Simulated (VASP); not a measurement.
ZrBr3, 4 atoms in the cell. The structure is hexagonal, space group P6mm (No. 183). Conventional cell: a = 5.005 Å, b = 5.005 Å, c = 6.760 Å, α = 90.00°, β = 90.00°, γ = 120.00°. Zr (site symmetry 6mm) is surrounded by 6 Br at 2.71 Å. Around Br (site symmetry 2mm) lie 4 Br at 2.50 Å and 2 Zr at 2.71 Å. The cell was built by a generator and needn't be a form met in nature.

```yaml
Program: VASP 6.6.1
Task: relaxation of cell and atoms
Functional: PBE
Potentials_or_basis: VASP PAW PBE potentials, release 64 (Zr_sv, Br)
Cutoff: 520 eV
k_mesh: 4 × 4 × 3
Occupations: gaussian, width 0.15 eV
Spin: no spin polarisation
Further_INCAR_settings: PREC = Normal; ALGO = Fast; EDIFF = 0.0001; IBRION = 2; EDIFFG = -0.08; NSW = 24; ISIF = 3
```

Potentials or basis: VASP PAW PBE potentials, release 64 (Zr_sv, Br).

Launch:

```bash
$ cat potpaw_PBE.64/Zr_sv/POTCAR potpaw_PBE.64/Br/POTCAR > POTCAR
$ mpirun -np 1 vasp_std > vasp.out
```

Hardware: 1 thread of Intel(R) Xeon(R) Platinum 8259CL CPU @ 2.50GHz (Skylake/Cascade Lake), on a shared host.

**Question.** Estimate the wall time of this run.

**Answer.** Wall time 7.2 min on 1 thread of Intel(R) Xeon(R) Platinum 8259CL CPU @ 2.50GHz (Skylake/Cascade Lake) (shared host), peak memory 0.2 GiB. Counts: scf iterations 337, k points 8, ion steps 21.
